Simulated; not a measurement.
BI₃ single point

Input file of the program:

```yaml
crystal:
  lattice:
    - [3.518965, 6.095021, 0.0]
    - [-3.518965, 6.095021, 0.0]
    - [0.0, 0.0, 7.581981]
  atoms:
    - { symbol: I, position: [0.0455, 0.3308, 0.25], spin: 0.125 }
    - { symbol: I, position: [0.6692, 0.3763, 0.75], spin: 0.125 }
    - { symbol: I, position: [0.6237, 0.0455, 0.25], spin: 0.125 }
    - { symbol: I, position: [0.9545, 0.6692, 0.75], spin: 0.125 }
    - { symbol: I, position: [0.3308, 0.6237, 0.25], spin: 0.125 }
    - { symbol: I, position: [0.3763, 0.9545, 0.75], spin: 0.125 }
    - { symbol: B, position: [0.3333, 0.3334, 0.25], spin: 0.125 }
    - { symbol: B, position: [0.6666, 0.6667, 0.75], spin: 0.125 }
kpoints:
  mp_grid: { grid: [4, 4, 3], shift: [0, 0, 0] }
  band_path:
    path:
      - [0.0, 0.0, 0.0]
      - [0.49999995, -2.1e-07, 0.0]
      - [0.66666645, 0.33333302, 0.0]
      - [0.0, 0.0, 0.0]
      - [0.0, 0.0, 0.5]
      - [0.49999995, -2.1e-07, 0.5]
      - [0.66666645, 0.33333302, 0.5]
      - [0.0, 0.0, 0.5]
      - [0.49999995, -2.1e-07, 0.5]
      - [0.49999995, -2.1e-07, 0.0]
      - [0.66666645, 0.33333302, 0.5]
    npoints: 6
magnetization:
  spin_polarized: true
scf:
  occupations: { method: fermi_dirac, width: 0.0807 }
  lower_state_search: "off"
  max_iter: 200
hamiltonian:
  pseudopotentials: { kind: paw }
  xc: pbe
basis:
  ecutwfc: 420
  fft_grid_basis: typed
total_charge: 1.0
output:
  forces: true
  stress: true
  eigenvalues: true
  bader: true
  populations: true
  elf: true
  write_potential: true
  volumetric_format: npy
  dos:
    e_range: [-12, 8]
    de: 0.05
    projected: { site_lists: { B: [B], I: [I] } }
checkpoint:
  read: saved_state
```

The saved state is an earlier solution for the same cell, perhaps on another mesh. The state carries no moments; the state need not be the lowest.

Parts of the output:

```
Magnetization: 0.0004 μB (53.5002 up, 53.4998 down)
Absolute magnetization: 0.0004 μB (∫|ρ↑−ρ↓|, with the PAW one-centre terms)
Spin contamination: 0.0000 ħ² per cell (⟨S²⟩ above its minimum at these occupations)
Per-site moments (μB) at R_I (Å): [(1.748e-5, 0.8393), (1.758e-5, 0.8393), (1.746e-5, 0.8395), (1.758e-5, 0.8395), (1.747e-5, 0.8392), (1.749e-5, 0.8392), (-3.446e-6, 0.8392), (-3.462e-6, 0.8392)]
Free energy (F): -45392.1882 eV
Harris-Foulkes:  -45392.1882 eV  (|F-HF|=8.73e-10)
Internal energy: -45392.0432 eV  (E = F + TS)
E sigma→0 (E₀):  -45392.1157 eV
Entropy (-TS):   -0.1450 eV (-18.127 meV/atom)
Fermi energy:    2.8333 eV
--- Per-component energies (eV) ---
  E_band       = -2568.2110
  E_kinetic    = 1216.9783
  E_local      = -13760.5726  (includes V_loc(G=0)·N_el)
  E_nonlocal   = -520.7770
  E_hartree    = 6914.5082
  E_xc         = -819.7363
  E_vxc        = -830.4536  (∫ρ·V_xc dr)
  E_paw        = -29053.4706  (= ΣΔE_a)
  E_vpaw       = -2502.4022  (= ΣTr[D̂ρ^β])
  E_aug_tail   = -0.0001  (compensation charges beyond the density's cutoff)
  E_ewald      = -9368.9730
  E_smearing   = -0.1450  (= −TS)
  E_deformation_potential = 9.2597  (in the stress; not in F)
--- Forces (eV/Å), atoms counted from 1 ---
  atom   1  I     -0.7914    -1.4557     0.0000
  atom   2  I      0.8650    -1.4133     0.0000
  atom   3  I      1.6506     0.0424     0.0000
  atom   4  I      0.7886     1.4507     0.0000
  atom   5  I     -0.8680     1.4184     0.0000
  atom   6  I     -1.6623    -0.0425     0.0000
  atom   7  B      0.0087    -0.0050     0.0000
  atom   8  B      0.0087     0.0050     0.0000
--- Stress (GPa, compression-positive) ---
        5.2179      -0.0052       0.0000
       -0.0052       5.2177       0.0000
        0.0000       0.0000       0.6834
  P = ⅓ Tr σ = 3.7063 GPa (37.063 kbar)
--- Bader charges: 8 sites ---
  site symbol  charge [e]  shift [e]    m [muB]
     0      I     -0.0375     0.0034     0.0001
     1      I     -0.0375     0.0034     0.0001
     2      I     -0.0374     0.0034     0.0001
     3      I     -0.0374     0.0034     0.0001
     4      I     -0.0375     0.0034     0.0001
     5      I     -0.0375     0.0034     0.0001
     6      B      0.6124     0.0102     0.0000
     7      B      0.6124     0.0102     0.0000
```

Origin: a known structure type with other elements, at an estimated volume, so it need not be a known compound. Caveats: atoms or cell far from equilibrium; charged cell with a uniform background.

Run time: the run behind this (8 atoms in its input) needed 6.7 min on one thread (processor not recorded). The program was a development build.
